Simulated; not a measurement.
Level of theory: DFT PBE, scalar-relativistic, plane waves, PAW. All cells share a 420 eV cutoff and Γ-centred k meshes spaced at most about 0.3 Å⁻¹ (about 0.25 or finer for metals, 2π included). No spin polarisation.

Each guess is relaxed in cell and atoms at zero pressure, on a coarse mesh first where it starts far from rest and then on a converged one. The steps can't lower the symmetry of the start, but it can rise. Energies are static (0 K, no zero-point motion).

Two unrelaxed guesses for CaHf3O2:

A.

```
CELL_PARAMETERS angstrom
5.60531 0.00000 0.00000
-2.80265 4.85434 0.00000
0.00000 0.00000 3.34501
ATOMIC_POSITIONS crystal
Ca 0.00000 0.00000 0.00000
Hf 0.50000 0.00000 0.50000
Hf 0.50000 0.50000 0.50000
Hf 0.00000 0.50000 0.50000
O 0.33333 0.66667 0.00000
O 0.66667 0.33333 0.00000
```

B.

```
CELL_PARAMETERS angstrom
4.17780 0.00000 0.00000
-2.08890 3.61808 0.00000
0.00000 0.00000 6.80227
ATOMIC_POSITIONS crystal
Ca 0.00000 0.00000 0.00000
Hf 0.00000 0.00000 0.50000
Hf 0.66667 0.33333 0.36212
Hf 0.33333 0.66667 0.63788
O 0.33333 0.66667 0.26270
O 0.66667 0.33333 0.73730
```

Question: Which guess leads to the lower structure, and by how much?

Answer: B ends lower, by 168 meV/atom. A: P6/mmm at 15.2 Å³/atom → P6/mmm at 16.9 Å³/atom; B: P-3m1 at 17.1 Å³/atom → P-3m1 at 17.3 Å³/atom. Counting O atoms around Ca and Hf (those within 1.25 times the shortest such distance or 1.15 times the sum of covalent radii, 1.27 where that leaves under three; a plus sign parts nearer from farther groups; the shortest distance is added where it exceeds 1.18 times the sum of covalent radii; a slash parts the counts of unlike sites), the end of A has Ca 6 from 3.7 Å, Hf 4 and the end of B has Ca 6+6 from 4.6 Å, Hf 3/6. End of A. Conventional cell: a = 6.386 Å, c = 2.877 Å. Around Ca lie 2 Ca at 2.88 Å and 12 Hf at 3.50 Å; Hf has 4 O at 2.34 Å, 2 Hf at 2.88 Å, 4 Hf at 3.19 Å and 4 Ca at 3.50 Å; O is surrounded by 6 Hf at 2.34 Å and 2 O at 2.88 Å. End of B. Conventional cell: a = 3.344 Å, c = 10.725 Å. Ca is surrounded by 6 Ca at 3.34 Å and 6 Hf at 3.45 Å; Hf on a site of symmetry -3m has 6 O at 2.26 Å and 12 Hf at 3.16–3.34 Å; O has 6 Hf at 2.26–2.35 Å; 1 more site not described.

Ends held by symmetry can be saddle points. These runs have no spin–orbit coupling, which can matter for Hf.
